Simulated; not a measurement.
## Gd and La sharing the Gd sites of NaGdS2

All numbers are calculated (PBE+U (Gd 6 eV), collinear spin where a start has a moment, no spin-orbit coupling; PAW set soft_2, 420 eV, k-mesh 3×3×2), not measured.

End member NaGdS2, relaxed:

```yaml
crystal:
  lattice:
    - [4.03706, -6.99240, 0.00000]
    - [8.07413, 0.00000, 0.00000]
    - [4.03706, -2.33080, 6.69070]
  atoms:
    - { symbol: Na, position: [0.00000, 0.50000, 0.50000] }
    - { symbol: Na, position: [0.50000, 0.50000, 0.50000] }
    - { symbol: Na, position: [0.00000, 0.00000, 0.50000] }
    - { symbol: Na, position: [0.50000, 0.00000, 0.50000] }
    - { symbol: Gd, position: [0.50000, 0.00000, 0.00000] }
    - { symbol: Gd, position: [0.00000, 0.00000, 0.00000] }
    - { symbol: Gd, position: [0.50000, 0.50000, 0.00000] }
    - { symbol: Gd, position: [0.00000, 0.50000, 0.00000] }
    - { symbol: S, position: [0.24295, 0.74295, 0.77115] }
    - { symbol: S, position: [0.74295, 0.74295, 0.77115] }
    - { symbol: S, position: [0.24295, 0.24295, 0.77115] }
    - { symbol: S, position: [0.74295, 0.24295, 0.77115] }
    - { symbol: S, position: [0.75705, 0.25705, 0.22885] }
    - { symbol: S, position: [0.25705, 0.25705, 0.22885] }
    - { symbol: S, position: [0.75705, 0.75705, 0.22885] }
    - { symbol: S, position: [0.25705, 0.75705, 0.22885] }
```

The end members, relaxed in this structure: Gd: 23.61 Å³ an atom, gap 1.98 eV; La: 25.90 Å³ an atom, gap 2.62 eV. The 4 Gd sites of a small cell are then shared in one or more ways, and cell and atoms relax.

```
sites taken  mixing energy (meV a mixed site)  volume (Å³ an atom)  volume over the mean of the ends (%)  gap (eV)  gap over the mean of the ends (eV)  moment (μB)
 3 Gd, 1 La                                18                24.18                                   0.0      2.13                               -0.01         21.0
 2 Gd, 2 La                                23                24.81                                   0.2      2.29                               -0.01         14.0
 1 Gd, 3 La                                17                25.37                                   0.2      2.42                               -0.04          7.0
```

Every mixed cell lies above the end members, so without entropy the two would rather stay apart in this structure. As a regular solution, energy = Ω x (1 − x), this gives Ω of 91 to 97 meV a site; such a solution mixes fully above Ω/2k, here about 540 K, by these few small cells.

One relaxed mixed cell (Na2LaGdS4):

```
mixed
1.0
     4.1354   -7.1635    0.0034
     8.2763    0.0032    0.0078
     4.1435   -2.3864    6.6979
Na Gd La S
4 2 2 8
Direct
  0.0014 0.4981 0.4994
  0.5015 0.4980 0.4993
  0.0014 0.9981 0.4994
  0.5013 0.9981 0.4995
  0.5014 0.9981 0.9994
  0.0013 0.9981 0.9994
  0.5013 0.4982 0.9994
  0.0014 0.4982 0.9993
  0.2409 0.7515 0.7672
  0.7409 0.7515 0.7672
  0.2482 0.2338 0.7703
  0.7482 0.2339 0.7702
  0.7618 0.2449 0.2316
  0.2618 0.2449 0.2316
  0.7545 0.7625 0.2285
  0.2545 0.7625 0.2286
```

Caveats: k mesh lowers the symmetry; open f or d shells may hold a state above the lowest; a small cell repeats its arrangement periodically, so this isn't a truly random crystal; the end members kept the symmetry of the structure while the mixed cells were free to distort, which can lower these; an end member made by putting another element on the site need not exist, and other phases weren't compared; gaps are taken on the k mesh.

Gd and La mix in this sulfide at a modest energy cost, largest at equal shares and nearly symmetric about it. Both ions are trivalent, so the penalty probably comes mainly from size: La³⁺, before the lanthanide contraction, is larger than Gd³⁺, and the shared sulfur layers must accommodate two preferred bond lengths. The volume stays close to the mean of the ends, so the strain appears to be taken up locally. The estimated mixing temperature lies below usual synthesis temperatures for such sulfides, which suggests that a solid solution could form and be retained on cooling.

The gap widens steadily with La and shows almost no bowing. With S 3p states at the valence edge and lanthanide 5d states at the conduction edge, this suggests conduction states shared by both cations rather than a separate Gd-derived edge. The moments correspond to 7.0 μB per Gd, as expected for half-filled 4f⁷ beside empty-shell La³⁺, but these parallel arrangements do not establish the magnetic ground state.

Wall-clock times, where recorded: PBE cell relaxation (4 atoms), 4.5 s; PBE single point (16 atoms), 4.5 s; PBE+U single point (16 atoms), 18 s; PBE+U cell relaxation (5 runs, 4 to 16 atoms), 11 s to 1.8 min each. They ran on 8 threads of Arm Neoverse V1. Launch command: `dft run input.yaml --threads 8 --pin off --max-ram 14336MiB --backend cpu --events-out ev --progress --plain --runs-dir out`. The times give a sense of scale, and aren't a controlled comparison. The hosts were shared, so the times are rough. The program was a development build.
